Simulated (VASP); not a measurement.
# Settings for BaTiO₃: band structure

BaTiO₃, Pm-3m (no. 221), 5 atoms in the cell. R2SCAN; PAW potentials Ba_sv, Ti_sv, O (PBE set). VASP 6.6.1.

Wanted: band energies at the path's corners within 0.02 eV; smallest gap over path and mesh within 0.01 eV.

What the run is for: bands; Route: KPOINTS_OPT.

Caution: the series after EDIFF ran at its loose choice, so their scatter is partly unfinished convergence.

Band energies at the path's corners: the two highest filled and two next bands alone, counted from the valence top.

POSCAR:
```
BaTiO3
1.0
    4.0060000000      0.0000000000      0.0000000000
    0.0000000000      4.0060000000      0.0000000000
    0.0000000000      0.0000000000      4.0060000000
Ba Ti O
1 1 3
Direct
    0.5000000000      0.5000000000      0.5000000000
    0.0000000000      0.0000000000      0.0000000000
    0.0000000000      0.0000000000      0.5000000000
    0.0000000000      0.5000000000      0.0000000000
    0.5000000000      0.0000000000      0.0000000000
```

The series start from Plane-wave cutoff (eV): 460; k-point mesh: 5 × 5 × 5; Electronic threshold (eV): 1e-6; Precision mode (PREC): Accurate; Bands in all (NBANDS): 35; Aspherical gradient terms in the spheres (LASPH): yes; Highest l that the mixer handles (LMAXMIX): 4. Each series keeps the choices made before it, and each single choice may use up half of a tolerance.

## Plane-wave cutoff (eV)

| Plane-wave cutoff (eV) | Band energies at the path's corners, largest deviation (eV) | Smallest gap over path and mesh (eV) | Time (s) |
|---|---|---|---|
| 320 | 0.044 | 2.133 | 110 |
| 400 | 0.013 | 2.122 | 183 |
| 460 | 0.001 | 2.124 | 166 |
| 520 | 0.001 | 2.124 | 196 |
| 640 (reference) | 0.000 | 2.125 | 330 |

Chosen: 460, the loosest value from which every tighter one stays within half of the tolerance.

## k-point mesh

| k-point mesh | Band energies at the path's corners, largest deviation (eV) | Smallest gap over path and mesh (eV) | Time (s) |
|---|---|---|---|
| 2 × 2 × 2 | 0.409 | 1.734 | 130 |
| 3 × 3 × 3 | 0.083 | 2.049 | 130 |
| 4 × 4 × 4 | 0.019 | 2.111 | 174 |
| 5 × 5 × 5 | 0.004 | 2.124 | 166 |
| 6 × 6 × 6 | 0.001 | 2.128 | 213 |
| 7 × 7 × 7 (reference) | 0.000 | 2.128 | 239 |

Chosen: 5 × 5 × 5.

## Electronic threshold (eV)

| Electronic threshold (eV) | Band energies at the path's corners, largest deviation (eV) | Smallest gap over path and mesh (eV) | Time (s) |
|---|---|---|---|
| 0.001 | 0.000 | 2.124 | 81 |
| 0.0001 | 0.001 | 2.123 | 85 |
| 1e-5 | 0.001 | 2.123 | 83 |
| 1e-6 | 0.000 | 2.124 | 113 |
| 1e-7 (reference) | 0.000 | 2.124 | 106 |

Chosen: 0.001.

## Precision mode (PREC)

| Precision mode (PREC) | Band energies at the path's corners, largest deviation (eV) | Smallest gap over path and mesh (eV) | Time (s) |
|---|---|---|---|
| SingleN | 0.005 | 2.119 | 50 |
| Normal | 0.000 | 2.124 | 50 |
| Accurate (reference) | 0.000 | 2.124 | 81 |

Chosen: SingleN.

## Bands in all (NBANDS)

| Bands in all (NBANDS) | Band energies at the path's corners, largest deviation (eV) | Smallest gap over path and mesh (eV) | Time (s) |
|---|---|---|---|
| 22 | 0.009 | 2.119 | 32 |
| 23 | 0.008 | 2.126 | 35 |
| 24 | 0.002 | 2.123 | 34 |
| 26 | 0.005 | 2.126 | 41 |
| 35 | 0.002 | 2.119 | 50 |
| 45 (reference) | 0.000 | 2.121 | 57 |

Chosen: 24.

All of these runs have EDIFF = 0.001, as chosen above, so part of the differences may be unfinished self-consistency or another electronic state.

## Aspherical gradient terms in the spheres (LASPH)

| Aspherical gradient terms in the spheres (LASPH) | Band energies at the path's corners, largest deviation (eV) | Smallest gap over path and mesh (eV) | Time (s) |
|---|---|---|---|
| no | 0.045 | 2.080 | 28 |
| yes (reference) | 0.000 | 2.123 | 34 |

Chosen: yes; the one before it in the list is off by more than half of the tolerance.

## Highest l that the mixer handles (LMAXMIX)

| Highest l that the mixer handles (LMAXMIX) | Band energies at the path's corners, largest deviation (eV) | Smallest gap over path and mesh (eV) | Time (s) |
|---|---|---|---|
| 2 | 0.000 | 2.123 | 35 |
| 4 | 0.000 | 2.123 | 34 |
| 6 (reference) | 0.000 | 2.123 | 35 |

Chosen: 2.

## All choices together

| Input | Band energies at the path's corners, largest deviation (eV) | Smallest gap over path and mesh (eV) | Time (s) |
|---|---|---|---|
| the program's defaults (naive) | 0.064 | 2.068 | 49 |
| chosen settings | 0.007 | 2.123 | 35 |
| reference settings throughout | 0.000 | 2.129 | 1102 |

The tolerance is met.

## The input

INCAR:
```
METAGGA = R2SCAN ; ISMEAR = 0
SIGMA = 0.03 ; LWAVE = False
LCHARG = False ; NBANDS = 24
PREC = SingleN ; LASPH = True
LREAL = False ; ALGO = Normal
EDIFF = 0.001 ; NELM = 120
GGA_COMPAT = False ; ENCUT = 460
EFERMI = MIDGAP ; LMAXMIX = 2
LMIXTAU = True
```

KPOINTS:
```
Automatic mesh
0
Gamma
  5 5 5
  0 0 0
```

KPOINTS_OPT:
```
path GXMGRX,MR
5
line-mode
reciprocal
 0.0000000000  0.0000000000  0.0000000000  G
 0.0000000000  0.5000000000  0.0000000000  X

 0.0000000000  0.5000000000  0.0000000000  X
 0.5000000000  0.5000000000  0.0000000000  M

 0.5000000000  0.5000000000  0.0000000000  M
 0.0000000000  0.0000000000  0.0000000000  G

 0.0000000000  0.0000000000  0.0000000000  G
 0.5000000000  0.5000000000  0.5000000000  R

 0.5000000000  0.5000000000  0.5000000000  R
 0.0000000000  0.5000000000  0.0000000000  X

 0.5000000000  0.5000000000  0.0000000000  M
 0.5000000000  0.5000000000  0.5000000000  R
```

Commands:
```
cat potpaw_PBE.64/Ba_sv/POTCAR potpaw_PBE.64/Ti_sv/POTCAR potpaw_PBE.64/O/POTCAR > POTCAR
mpirun -np 1 vasp_std > vasp.out
```

Limits: r2SCAN gaps are mostly well below measured ones; spin-orbit coupling is off, though it shifts bands of the heavy elements by a tenth of an eV or more; 5 points a segment give these numbers, but are too few to draw the bands.

The chosen input took VASP 6.6.1 35 s on 1 core (AMD EPYC 9R45 (Zen 5)), a shared host.

## An input that fails: damping step far too long

It ends without the result that was asked for.

Changes against the starting input:
```
- ALGO = Normal
- NELM = 120
+ ALGO = Damped
+ NELM = 56
+ TIME = 2.0
```
